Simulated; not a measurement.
The calculation used DFT PBE, scalar-relativistic, plane waves, PAW, and for the lanthanide a 4f-in-core norm-conserving potential. Settings: cutoff 690 eV, Γ-centred meshes spaced at most about 0.3 Å⁻¹, and about 0.25 Å⁻¹ or finer for metals (2π included), Gaussian smearing. No spin polarisation.

Temperature and zero-point effects are left out.

Two forms of LiTmH4 were relaxed alike.

1.

```
Li Tm H
1.0
     1.71753    0.99162    5.27449
    -1.71753    0.99162    5.27449
     0.00000   -1.98323    5.27449
Li Tm H
1 1 4
Direct
  0.50000 0.50000 0.50000
  0.00000 0.00000 0.00000
  0.62599 0.62599 0.62599
  0.37401 0.37401 0.37401
  0.76997 0.76997 0.76997
  0.23003 0.23003 0.23003
```

2.

```
Li Tm H
1.0
     1.75281    1.01198    5.56173
    -1.75281    1.01198    5.56173
     0.00000   -2.02397    5.56173
Li Tm H
1 1 4
Cartesian
  0.0000 0.0000 0.4877
  0.0000 0.0000 8.4413
  0.0000 0.0000 13.1471
  0.0000 0.0000 2.5599
  0.0000 0.0000 6.3317
  0.0000 0.0000 15.2243
```

**Question.** Which form is favoured at zero pressure, and by what margin per atom?

**Answer.** Cell 2 is lower, by 82 meV/atom. Cell 1 has space group R-3m (No. 166), 9.0 Å³/atom and a gap of 0.06 eV on its mesh; cell 2 has space group R3m (No. 160), 9.9 Å³/atom and no gap. Counting H atoms around Li and Tm (those within 1.25 times the shortest such distance or 1.15 times the sum of covalent radii, 1.27 where that leaves under three; a plus sign parts nearer from farther groups), cell 1 has Li 2+6, Tm 6+6 and cell 2 has Li 5, Tm 10. The lower one is the more open, so pressure narrows the difference. In cell 1, Li is surrounded by 2 H at 1.99 Å, 6 H at 2.22 Å and 6 Tm at 3.30 Å; around Tm lie 6 H at 2.09 Å, 6 H at 2.57 Å and 6 Li at 3.30 Å; H on its first site has 1 Li at 1.99 Å, 3 Tm at 2.09 Å and 7 H at 2.22–2.36 Å; 1 more site not described. In cell 2, around Li lie 5 H at 1.95–2.07 Å, 3 H at 2.54 Å and 3 Tm at 3.13 Å; around Tm lie 7 H at 2.05–2.20 Å, 3 H at 2.36 Å and 3 Li at 3.13 Å; around H on its first site lie 4 H at 2.08–2.09 Å, 3 Tm at 2.20 Å, 3 H at 2.38 Å and 3 Li at 2.54 Å; 3 more sites not described. Both come from invented guesses. The lowest form computed isn't among them: it has space group Pmn2_1 (No. 31), 9.9 Å³/atom and lies 63 meV/atom below the best shown.

With hydrogen, zero-point motion can shift such differences by 10 meV/atom or more. Cells relaxed within their symmetry can be saddle points. Some candidate types were left out of the draw beforehand, so a known form may be missing.

The lanthanide is trivalent by construction, without f bands, f moments or other valences.
